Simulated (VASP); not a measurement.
Wanted: the native input for a VASP 6.6.1 run.

| Item | Value |
| --- | --- |
| Task | single point |
| Functional | LDA |
| Potentials or basis | VASP PAW LDA potentials, release 64 (Ti_sv, O) |
| Cutoff | 520 eV |
| k mesh | 7 × 7 × 6 |
| Occupations | gaussian, width 0.05 eV |
| Spin | collinear spin, zero start |
| Starting moments | [0.0, 0.0] μB |
| Hubbard terms | Ti d U = 4 eV |
| Further INCAR settings | ALGO = Normal; EDIFF = 1e-06; NBANDS = 20 |

The structure of TiO lies in POSCAR:

```
TiO
1.0
    3.0094341500      0.0000000000      0.0000000000
   -1.5047170800      2.6062464300      0.0000000000
    0.0000000000      0.0000000000      2.9370586300
Ti O
1 1
Direct
    0.0000000000      0.0000000000      0.0000000000
    0.6666666667      0.3333333333      0.5000000000
```

The cell comes from a database or a generator and needn't be the stable form of this composition.

These files were run (other wordings do the same):

INCAR

```
PREC = Accurate
ENCUT = 520
EDIFF = 1E-6
ISMEAR = 0
SIGMA = 0.05
LREAL = F
LASPH = T
NELM = 100
ALGO = Normal
ISIF = 2
LWAVE = F
LCHARG = T
ISPIN = 2
MAGMOM = 0 0
LORBIT = 11
LMAXMIX = 4
LDAU = T
LDAUTYPE = 2
LDAUL = 2 -1
LDAUU = 4 0
LDAUJ = 0 0
LDAUPRINT = 1
LELF = T
LVHAR = T
NBANDS = 20
```

KPOINTS

```
Automatic mesh
0
Gamma
  7 7 6
```

Potentials or basis: VASP PAW LDA potentials, release 64 (Ti_sv, O).

The run is started by

```sh
$ cat potpaw_LDA.64/Ti_sv/POTCAR potpaw_LDA.64/O/POTCAR > POTCAR
$ mpirun -np 1 vasp_std > vasp.out
```

It gave:

| Property | Result |
| --- | --- |
| Pressure | -31.0 GPa |
| Band gap on the k mesh | none (metal or under the smearing width) |
| Net moment | 0.00 μB per cell |
| Valence electrons inside the program's atomic spheres | Ti 10.07; O 4.95 |

Caveat: the pressure on the cell as given is tens of GPa.

Run time: 16 s on 1 thread of Intel(R) Xeon(R) Platinum 8375C CPU @ 2.90GHz (Ice Lake), with other jobs on the host, peak memory 0.15 GiB.
